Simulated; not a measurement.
Theory: DFT PBE, scalar-relativistic, plane waves, PAW. All cells share a 420 eV cutoff and Γ-centred k meshes spaced about 0.3 Å⁻¹ or finer (0.25 for metals, 2π included). No spin polarisation.

All energies are static (0 K, no zero-point motion).

Compare these two cells of ZnCdSe4S2, each relaxed at this level.

A. Space group P-4m2 (No. 115), tetragonal, a = 4.446 Å, c = 12.360 Å. Zn has 4 Se at 2.67 Å and 4 Cd at 3.14 Å; around Cd lie 4 Se at 2.67 Å and 4 Zn at 3.14 Å; Se on its first site is surrounded by 2 Cd at 2.67 Å and 2 Zn at 2.67 Å; Se on its second site is surrounded by 1 Se at 2.17 Å; S has 1 S at 1.90 Å.

B. Space group P-4m2 (No. 115), tetragonal, a = 4.480 Å, c = 12.116 Å. Zn has 4 S at 2.55 Å and 4 Cd at 3.17 Å; around Cd lie 4 S at 2.55 Å and 4 Zn at 3.17 Å; around Se on its first site lies 1 Se at 2.20 Å; Se on its second site is surrounded by 1 Se at 2.20 Å; S has 2 Cd at 2.55 Å and 2 Zn at 2.55 Å.

Task: Which placement of the atoms is lower in energy, and by how much?

Result: A is lower, by 21 meV/atom. The two share one framework of sites and differ in which element sits where. A has space group P-4m2 (No. 115), 30.5 Å³/atom and a gap of 0.03 eV on its mesh; B has space group P-4m2 (No. 115), 30.4 Å³/atom and no gap. Counting S or Se atoms around Cd and Zn (for each partner element, those within 1.25 times its shortest distance or 1.15 times the sum of covalent radii, where it is the nearest in units of that sum or under 1.3), A and B both have Zn 4, Cd 4. A holds Se–Se pairs (shortest 2.17 Å) and S–S pairs (shortest 1.90 Å); B holds Se–Se pairs (shortest 2.20 Å). Both come from invented guesses. The lowest form computed isn't among them: it has space group Pm (No. 6), 27.4 Å³/atom and lies 18 meV/atom below the best shown.

The k mesh leaves some 4 meV/atom of noise in the energy of each metallic cell. Weakly bound directions are ill-defined at this level, which has no dispersion term (P-4m2 at 30.5 Å³/atom, P-4m2 at 30.4 Å³/atom), and this can change margins and order among such cells.

Timing: 12 of the runs behind this (PBE cell relaxation; inputs of 8 atoms) took 1.7 to 27 min of wall time each (median 5.7 min), on 1 to 4 threads of Arm Neoverse N1. Launch command of the longest: `dft run input.yaml --threads 1 --pin off --max-ram 2560MiB --backend cpu --events-out ev --progress --plain --runs-dir out`. The hosts were shared with other jobs. The program was a development build.
